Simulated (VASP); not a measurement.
Input of a VASP 6.6.1 run:

INCAR

```
PREC     = Accurate       # precision mode
ENCUT    = 520            # plane-wave cutoff, eV
EDIFF    = 1E-7           # SCF threshold, eV
ISMEAR   = 0              # smearing method
SIGMA    = 0.02           # smearing width, eV
LREAL    = False          # projectors in reciprocal space
LASPH    = True           # aspherical terms in the spheres
NELM     = 100            # most SCF steps
ALGO     = Normal         # electronic algorithm
ISIF     = 2              # what is computed and relaxed
LWAVE    = False          # write WAVECAR
LCHARG   = False          # write CHGCAR
GGA      = PS             # functional
IBRION   = 2              # ionic algorithm
NSW      = 90             # ionic steps
EDIFFG   = -0.005         # ionic threshold
ISYM     = 0
```

The input KPOINTS:

```
Automatic mesh
0
Gamma
  1 1 1
```

Contents of POSCAR:

```
H
1.0
   10.0000000000      0.0000000000      0.0000000000
    0.0000000000     10.5000000000      0.0000000000
    0.0000000000      0.0000000000     11.0000000000
H
2
Direct
    0.5000000000      0.5000000000      0.4663636400
    0.5000000000      0.5000000000      0.5336363600
```

Potentials or basis: VASP PAW PBE potentials, release 64 (H).

Command:

```console
$ cat potpaw_PBE.64/H/POTCAR > POTCAR
$ mpirun -np 1 vasp_std > vasp.out
```

Estimate the gap between the frontier levels.

9.98 eV.

What does it give for the energy gained by relaxing?

2.9 meV/atom.

Final structure:
```xyz
2
Lattice="10.0000 0.0000 0.0000 0.0000 10.5000 0.0000 0.0000 0.0000 11.0000" Properties=species:S:1:pos:R:3 pbc="T T T"
H     5.0000    5.2500    5.1208
H     5.0000    5.2500    5.8792
```

 PBEsol gaps usually lie below the measured ones, often by a third to a half.

Cost: the PBEsol relaxation behind this (2 atoms in its input) needed 2.3 min of wall time on one MPI rank of Intel Xeon Platinum 8488C (Sapphire Rapids). The host was shared with other jobs, which can slow a run.
